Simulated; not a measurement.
Trial structure of SiSn2, not yet relaxed:

```xyz
6
Lattice="4.0668 0.0000 0.0000 -2.0334 3.5219 0.0000 0.0000 0.0000 9.9615" Properties=species:S:1:pos:R:3 pbc="T T T"
Si    0.0000    0.0000    3.7356
Si    0.0000    0.0000    6.2260
Sn    0.0000    2.3480    0.4151
Sn    2.0334    1.1740    7.0561
Sn    0.0000    2.3480    2.9054
Sn    2.0334    1.1740    9.5465
```

The calculation used an electronic-structure code, DFT PBE, scalar-relativistic, plane waves, PAW. Plane waves to 420 eV, a k mesh through Γ of 6×6×2 on the computed 6-atom cell and Gaussian smearing (0.10 eV); no spin polarisation.

Energies over the elements count from the elements' standard structures at the same level, with no fitted energy shifts. The references include grey tin.

**Question.** What does a single point on this coarse mesh give?

**Answer.** The pressure is 24.3 GPa (the mean over three directions, positive in compression), the largest force is 2.73 eV/Å, and the energy is +0.66 eV/atom against the elements. The shortest distance is 2.49 Å.

**Question.** How much does it gain on relaxing, and where does it end?

**Answer.** Relaxing gains about 0.55 eV/atom (the start's value is from the coarse mesh, so the gain is rough) in 10 ionic steps and ends at +0.11 eV/atom on the finer mesh. The symmetry stays P-3m1 (No. 164). The volume per atom grows by 29.2 %, from 23.8 to 30.7 Å³. The shortest distance goes from 2.49 Å (Si–Sn, Si–Si and Sn–Sn) to 2.37 Å (Si–Si). Conventional cell: a = 4.425 Å, c = 10.872 Å. Si is surrounded by 1 Si at 2.37 Å and 3 Sn at 2.69 Å; Sn on its first site has 4 Sn at 2.79–2.87 Å; Sn on its second site is surrounded by 3 Si at 2.69 Å and 1 Sn at 2.87 Å.

The last run used a 12×12×4 mesh (in the run's order of axes) for its 6-atom cell and Gaussian smearing of 0.10 eV. The relaxation can't lower the symmetry of the start. A structure relaxed within its symmetry needn't be a true minimum.

Wall times with 6 atoms in the input, where recorded: PBE single point, 4.2 s; PBE cell relaxation (2 runs), 36 s to 1.9 min each. They ran on one thread of Intel Xeon at 2.7 GHz. Launch command: `dft run input.yaml --threads 1 --pin off --max-ram 2560MiB --backend cpu --events-out ev --progress --plain --runs-dir out`. The times give a sense of scale, and aren't a controlled comparison. The hosts were shared, so the times are rough. The program was a development build.
